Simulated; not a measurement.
The calculation used DFT PBE, scalar-relativistic, plane waves, PAW. Settings: cutoff 420 eV, Γ-centred meshes spaced at most about 0.3 Å⁻¹, and about 0.25 Å⁻¹ or finer for metals (2π included), Gaussian smearing. No spin polarisation in the final relaxations.

These are static total energies at zero pressure.

Two relaxed structures of In2Se3:

A.

```
In Se
1.0
     2.84680    0.00000    0.00000
     0.00000    5.93597    0.00000
     0.00000    0.00000    8.31784
In Se
2 3
Direct
  0.00000 0.50000 0.50000
  0.00000 0.00000 0.50000
  0.00000 0.50000 0.17204
  0.00000 0.50000 0.82796
  0.00000 0.00000 0.00000
```

B.

```
In Se
1.0
     2.77132   -5.49597    0.00000
     2.77132    5.49597    0.00000
     0.00000    0.00000    6.01799
In Se
2 3
Direct
  0.00000 0.00000 0.00000
  0.00000 0.00000 0.50000
  0.50000 0.50000 0.50000
  0.25042 0.74958 0.50000
  0.74958 0.25042 0.50000
```

Question: Which form is favoured at zero pressure, and by what margin per atom?

Answer: B is lower, by 201 meV/atom. A has space group Pmmm (No. 47), 28.1 Å³/atom and no gap on its mesh; B has space group Cmmm (No. 65), 36.7 Å³/atom and no gap. Counting Se atoms around In (those within 1.25 times the shortest such distance or 1.15 times the sum of covalent radii, 1.27 where that leaves under three; a plus sign parts nearer from farther groups; the shortest distance is added where it exceeds 1.18 times the sum of covalent radii; a slash parts the counts of unlike sites), A has In 2/6+12 from 4.0 Å and B has In 4/8+8 from 4.1 Å. The lower one is the more open, so pressure narrows the difference. Even the lower one lies +0.08 eV/atom against the reference forms of the elements (uncorrected), so neither is stable at this level. Both come from invented guesses. The part of the Crystallography Open Database at hand lists In2Se3 in space groups No. 160, 166, 169; no cell shown has one of them.

A magnetic state wasn't ruled out in cells without spin, among them Pmmm, Cmmm. Cells relaxed within their symmetry can be saddle points.

The preference for B probably reflects its greater number of In–Se contacts. In both cells one indium site has no selenium within bonding range and is held only by other indium atoms. The other indium has four selenium neighbours in a plane in B, but only two, in a line, in A. A also packs its indium into flat sheets with contacts shorter than in the metal, whereas B has only chains, so less In–In repulsion may add to the 201 meV/atom.

Known In2Se3 is a semiconductor that forms exothermically from the elements, with every indium bonded to selenium and no Se–Se bonds, as suits In(III) and selenide. Here, In–In contacts and stretched Se–Se contacts take the place of much of that polar bonding. This suggests that the missing gap and the positive energy against the elements stem mainly from the trial geometries rather than from the functional. The ordering therefore ranks two poorly bonded arrangements and carries no information about the relative energies of the layered polymorphs.

Of two of the runs behind this (PBE cell relaxation; inputs of 5 atoms), the shorter took 2 min of wall time and the longer 3.7 min, on one thread of AMD EPYC 7R13 (Zen 3). Launch command: `dft run input.yaml --threads 1 --pin off --max-ram 2560MiB --backend cpu --events-out ev --progress --plain --runs-dir out`. The hosts were shared with other jobs. The program was a development build.
